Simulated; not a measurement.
# Mg2P2O7: reading a single point

```yaml
crystal:
  lattice:
    - [3.40277, 4.40358, 0.00000]
    - [3.40277, -4.40358, 0.00000]
    - [1.02135, 0.00000, -4.54690]
  atoms:
    - { symbol: O, position: [0.00000, 0.00000, 0.00000] }
    - { symbol: O, position: [0.38800, 0.07800, 0.29200] }
    - { symbol: O, position: [0.92200, 0.61200, 0.70800] }
    - { symbol: O, position: [0.61200, 0.92200, 0.70800] }
    - { symbol: O, position: [0.07800, 0.38800, 0.29200] }
    - { symbol: Mg, position: [0.30700, 0.69300, 0.50000] }
    - { symbol: Mg, position: [0.69300, 0.30700, 0.50000] }
    - { symbol: P, position: [0.21000, 0.21000, 0.10800] }
    - { symbol: P, position: [0.79000, 0.79000, 0.89200] }
    - { symbol: O, position: [0.39200, 0.39200, 0.76700] }
    - { symbol: O, position: [0.60800, 0.60800, 0.23300] }
```

The numbers come from plane-wave PAW DFT: r2SCAN, no spin polarisation, 500 eV, 5×5×6 Γ-centred k points, cold occupations (width 0.0143 eV). Nothing was relaxed.

- Formation energy: -2.43 eV an atom against the elements' usual phases (free molecules for gases, crystals otherwise, with no correction for O₂ or N₂), so it is bound against them; other compounds may still compete. Relaxing would lower it.
- Band edges: Within 0.7 eV of the edges, the states project mainly on O p (97 %) below the gap and on P s (29 %), Mg s (25 %) and O s (21 %) above it.
- Electronic structure: The gap is 3.59 eV, indirect (the least direct gap found is 3.65 eV).
- Stress: The pressure is -26.0 GPa (compression positive), so with the atoms held at these fractions the cell would first shrink; the forces are large, so a full relaxation may end otherwise. The principal stresses -32.1, -28.8, -17.0 GPa differ, so its shape would change too.

Origin: a known structure type with other elements, at an estimated volume, so it need not be a known compound. Caveats: atoms or cell far from equilibrium.

Time and hardware: the run behind this (11 atoms in its input) needed 2 min on one thread (processor not recorded). The program was a development build.
